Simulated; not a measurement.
Notes on BaIF

```
Ba I F
1.0
     4.75500    0.00000    0.00000
     0.00000    4.75500    0.00000
     0.00000    0.00000    7.84870
Ba I F
2 2 2
Direct
  0.25000 0.25000 0.19110
  0.75000 0.75000 0.80890
  0.25000 0.25000 0.64970
  0.75000 0.75000 0.35030
  0.75000 0.25000 0.00000
  0.25000 0.75000 0.00000
```

Level: r2SCAN, no spin polarisation; 500 eV; 6×6×4 Γ-centred mesh; fermi-dirac occupations (width 0.0144 eV); the program, fixed geometry.

(1) Which element gives electrons and which takes them?

(2) Is the cell too large or too small?

(3) Is there a gap, and of what kind?

(4) What is the formation energy?

Origin: a known structure type with other elements, at an estimated volume, so it need not be a known compound. Caveats: no spin-orbit coupling, which can shift this gap by tenths of an eV.

Results:

(1) Bader charges in e: Ba +1.62, I -0.75, F -0.87. In the mean Ba gives up most and F takes most.

(2) The pressure is -1.2 GPa (compression positive), so with the atoms held at these fractions the cell would first shrink; the forces are large, so a full relaxation may end otherwise.

(3) The gap is 4.30 eV, direct at the points sampled.

(4) -3.17 eV an atom against the elements' usual phases (free molecules for gases, crystals otherwise, with no correction for O₂ or N₂), so it is bound against them; other compounds may still compete. Relaxing would lower it.

The run behind this (6 atoms in its input) took 47 s of wall time on one thread (processor not recorded). The program was a development build.
